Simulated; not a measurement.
Level of theory: DFT PBE, scalar-relativistic, plane waves, PAW. All cells share a 420 eV cutoff and Γ-centred k meshes spaced about 0.3 Å⁻¹ or finer (0.25 for metals, 2π included). No spin polarisation in the final relaxations.

All energies are static (0 K, no zero-point motion). All come from trial cells, and lower structures may exist.

**Question.** These unrelaxed guesses for SnH2 are each relaxed within their symmetry. Order them by the energy at which they end, lowest first.
1.

Space group I4_1/amd:1 (No. 141). a = 5.884 Å, b = 5.884 Å, c = 5.543 Å, α = 90.00°, β = 90.00°, γ = 90.00°
```
atom  site  symmetry       x       y       z
  Sn    4a      -4m2  0.0000  0.5000  0.2500
   H    8e      2mm. 0.0000  0.0000  0.4127
```

2.

Space group P6/mmm (No. 191). a = 4.510 Å, b = 4.510 Å, c = 5.258 Å, α = 90.00°, β = 90.00°, γ = 120.00°
```tsv
atom	site	symmetry	x	y	z
Sn	2c	-6m2	0.3333	0.6667	0.0000
H	4h	3m.	0.3333	0.6667	0.6297
```

3.

Space group P6/mmm (No. 191). a = 3.400 Å, b = 3.400 Å, c = 4.563 Å, α = 90.00°, β = 90.00°, γ = 120.00°
| atom | site | symmetry | x | y | z |
| --- | --- | --- | --- | --- | --- |
| Sn | 1a | 6/mmm | 0.0000 | 0.0000 | 0.0000 |
| H | 2e | 6mm | 0.0000 | 0.0000 | 0.3455 |

**Answer.** 1 (ends in I4_1/amd, 0 meV/atom), 3 (ends in P6/mmm, 54 meV/atom), 2 (ends in P6/mmm, 70 meV/atom). Even the lowest end lies +0.13 eV/atom against the elements.

No dispersion correction is applied, so the spacing and binding between layers, chains or molecules are poorly described (P6/mmm at 24.1 Å³/atom, P6/mmm at 28.4 Å³/atom), and this can change margins and order among such cells. With hydrogen, zero-point motion can shift such differences by 10 meV/atom or more. Cells relaxed within their symmetry can be saddle points; a later kick test found a lower structure for SnH2 P6/mmm. Some structure types and database cells were kept out of the candidates from the start, so a known form may be missing.

Time and hardware: 6 of the runs behind this (PBE cell relaxation; inputs of 3 to 6 atoms) took 5.3 to 45 s of wall time each (median 10 s), on one thread of Arm Neoverse V1. Launch command: `dft run input.yaml --threads 1 --pin off --max-ram 2560MiB --backend cpu --events-out ev --progress --plain --runs-dir out`. The hosts were shared, and the program was a development build.
